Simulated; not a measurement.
HfSn3O8 (P4/mmm) at 2 levels of theory

One geometry, relaxed with PBE; plane waves with PAW potentials, scalar-relativistic. No spin polarisation. Gaps are the least over mesh and band path; pressure is positive in compression.

```
Hf Sn O
1.0
     3.63026    0.00000    0.00000
     0.00000    3.63026    0.00000
     0.00000    0.00000   10.26542
Hf Sn O
1 3 8
Direct
  0.00000 0.00000 0.50000
  0.00000 0.00000 0.00000
  0.50000 0.50000 0.25042
  0.50000 0.50000 0.74958
  0.50000 0.00000 0.12545
  0.00000 0.50000 0.37599
  0.50000 0.00000 0.62401
  0.00000 0.50000 0.87455
  0.50000 0.00000 0.37599
  0.00000 0.50000 0.62401
  0.50000 0.00000 0.87455
  0.00000 0.50000 0.12545
```

```
level  cutoff (eV)   k mesh  gap (eV)  pressure (GPa)
  PBE          420  10×10×4      0.30             0.0
```

Question: What comes out on the same cell with PBEsol?

Answer:
```tsv
level	cutoff (eV)	k mesh	gap (eV)	pressure (GPa)
PBEsol	420	10×10×4	0.21	-6.9
```

Spin-orbit coupling matters for the bands of heavy elements and is left out.

The structure comes from a generated guess; another structure or a mixture of phases may lie lower.

Wall times with 12 atoms in the input, where recorded: PBEsol single point, 4.6 min; PBE single point, 5.1 min; PBE cell relaxation, 5.4 min. They ran on one thread of Intel Xeon at 2.5 GHz (Skylake/Cascade Lake). The times give a sense of scale, and aren't a controlled comparison. The hosts were shared with other jobs. The program was a development build.
